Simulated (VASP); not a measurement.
Wanted: the native input for a VASP 6.6.1 run.

| Property | Result |
| --- | --- |
| Task | band structure |
| Functional | PBE |
| Potentials or basis | VASP PAW PBE potentials, release 64 (Mn_GW, S_GW) |
| Cutoff | 900 eV |
| k mesh | 6 × 6 × 6 |
| Occupations | fermi-dirac, width 0.05 eV |
| Spin | collinear spin, ferromagnetic start |
| Starting moments | [4.0, 0.0, 0.0] μB |
| Further INCAR settings | ALGO = Fast; EDIFF = 1e-06; NBANDS = 20 |

MnS2:

```
Mn S
1.0
     0.00000    2.85215    2.85215
     2.85215    0.00000    2.85215
     2.85215    2.85215    0.00000
Mn S
1 2
Cartesian
  0.0000 0.0000 0.0000
  1.4261 1.4261 1.4261
  4.2782 4.2782 4.2782
```

Measurements of this composition are mostly on another form, of space group No. 205.

These files were run (other wordings do the same):

POSCAR

```
MnS2
1.0
    0.0000000000      2.8521457500      2.8521457500
    2.8521457500      0.0000000000      2.8521457500
    2.8521457500      2.8521457500      0.0000000000
Mn S
1 2
Direct
    0.0000000000      0.0000000000      0.0000000000
    0.2500000000      0.2500000000      0.2500000000
    0.7500000000      0.7500000000      0.7500000000
```

INCAR.step1

```
SYSTEM = MnS2
ALGO = Fast ; EDIFF = 1E-6
ENCUT = 900 ; GGA = PE
ISIF = 2 ; ISMEAR = -1
ISPIN = 2 ; LASPH = .TRUE.
LCHARG = .TRUE. ; LMAXMIX = 4
LORBIT = 11 ; LREAL = .FALSE.
LWAVE = .FALSE. ; MAGMOM = 4 0 0
NBANDS = 20 ; NELM = 150
PREC = Accurate ; SIGMA = 0.05
```

KPOINTS.step1

```
k-points
0
G
  6 6 6
  0 0 0
```

INCAR.step2

```
SYSTEM = MnS2
ALGO = Fast ; EDIFF = 1E-6
ENCUT = 900 ; GGA = PE
ICHARG = 11 ; ISIF = 2
ISMEAR = 0 ; ISPIN = 2
LASPH = .TRUE. ; LCHARG = .FALSE.
LMAXMIX = 4 ; LORBIT = 11
LREAL = .FALSE. ; LWAVE = .FALSE.
MAGMOM = 4 0 0 ; NBANDS = 20
NELM = 150 ; PREC = Accurate
SIGMA = 0.05
```

KPOINTS.step2

```
path GXWKGLUWLK,UX
10
line-mode
reciprocal
 0.0000000000  0.0000000000  0.0000000000  G
 0.5000000000  0.0000000000  0.5000000000  X

 0.5000000000  0.0000000000  0.5000000000  X
 0.5000000000  0.2500000000  0.7500000000  W

 0.5000000000  0.2500000000  0.7500000000  W
 0.3750000000  0.3750000000  0.7500000000  K

 0.3750000000  0.3750000000  0.7500000000  K
 0.0000000000  0.0000000000  0.0000000000  G

 0.0000000000  0.0000000000  0.0000000000  G
 0.5000000000  0.5000000000  0.5000000000  L

 0.5000000000  0.5000000000  0.5000000000  L
 0.6250000000  0.2500000000  0.6250000000  U

 0.6250000000  0.2500000000  0.6250000000  U
 0.5000000000  0.2500000000  0.7500000000  W

 0.5000000000  0.2500000000  0.7500000000  W
 0.5000000000  0.5000000000  0.5000000000  L

 0.5000000000  0.5000000000  0.5000000000  L
 0.3750000000  0.3750000000  0.7500000000  K

 0.6250000000  0.2500000000  0.6250000000  U
 0.5000000000  0.0000000000  0.5000000000  X
```

Potentials or basis: VASP PAW PBE potentials, release 64 (Mn_GW, S_GW).

Run with:

```console
$ cat potpaw_PBE.64/Mn_GW/POTCAR potpaw_PBE.64/S_GW/POTCAR > POTCAR
$ cp INCAR.step1 INCAR
$ cp KPOINTS.step1 KPOINTS
$ mpirun -np 1 vasp_std > vasp.out
$ cp INCAR.step2 INCAR
$ cp KPOINTS.step2 KPOINTS
$ mpirun -np 1 vasp_std > vasp.out
```

It gave:

```
Band gap along the path : none (metal or under the smearing width)
Net moment              : 2.16 μB per cell
```

Caveat: the log is that of the step along the path at fixed density, whose energy, stress, charges and moments have no meaning; a cell with one magnetic atom can't hold antiferromagnetic order, which such compounds often take; semilocal functionals often make such compounds metallic where correlation or magnetic order opens a gap, which also shifts bond lengths.

It took 6.1 min on 1 thread of AMD EPYC 7R13 Processor (Zen 3), on a shared host, peak memory 0.49 GiB.
